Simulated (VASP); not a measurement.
PdS2: single point with r2SCAN

The system is PdS2.

```
CELL_PARAMETERS angstrom
3.62471 0.00000 0.00000
0.00000 3.62471 0.00000
0.00000 0.00000 7.39530
ATOMIC_POSITIONS crystal
S 0.00000 0.00000 0.00000
S 0.50000 0.50000 0.00000
S 0.50000 0.00000 0.63000
S 0.00000 0.50000 0.37000
Pd 0.50000 0.00000 0.27000
Pd 0.00000 0.50000 0.73000
```

The cell was built by a generator and needn't be a form met in nature.

| Item | Value |
| --- | --- |
| Program | VASP 6.6.1 |
| Task | single point |
| Functional | r2SCAN |
| Potentials or basis | VASP PAW PBE potentials, release 64 (S, Pd) |
| Cutoff | 520 eV |
| k mesh | 7 × 7 × 4 |
| Occupations | methfessel-paxton, width 0.0211 eV |
| Spin | no spin polarisation |
| Dipole correction | no |
| Further INCAR settings | ALGO = Normal; EDIFF = 1e-06; NBANDS = 31 |

The pressure is 0.0 GPa, the largest force is 1.728 eV/Å and the band gap on the k mesh is none (metal or under the smearing width). The valence electrons inside the program's atomic spheres are S 3.54, 3.57; Pd 9.22.

Forces in eV/Å, atoms in the order of the input:
```
S    0.000  0.000  0.000
S    0.000  0.000  0.000
S    0.000  0.000 -0.482
S    0.000  0.000  0.482
Pd   0.000  0.000  1.728
Pd   0.000  0.000 -1.728
```

Stress tensor (GPa, compression positive):
```
-0.33  0.00  0.00
 0.00 -0.33  0.00
 0.00  0.00  0.67
```

Levels at points of the mesh, in eV from the Fermi level:
| k point | band 20 | band 21 | band 22 | band 23 | band 24 | band 25 |
| --- | --- | --- | --- | --- | --- | --- |
| (0.00, 0.00, 0.00) | -1.21 | -0.69 | -0.69 | -0.58 | 0.24 | 2.14 |
| (0.00, 0.00, 0.50) | -1.82 | -0.58 | -0.58 | -0.21 | 0.19 | 2.11 |

Wall time 3.5 min on 1 thread of AMD EPYC 9R14 (Zen 4), with other jobs on the host, peak memory 0.22 GiB.

Caveat: the PAW data sets were made with another functional, which shifts forces and pressure a little; tetrahedron occupations give inexact forces and stress in metals.
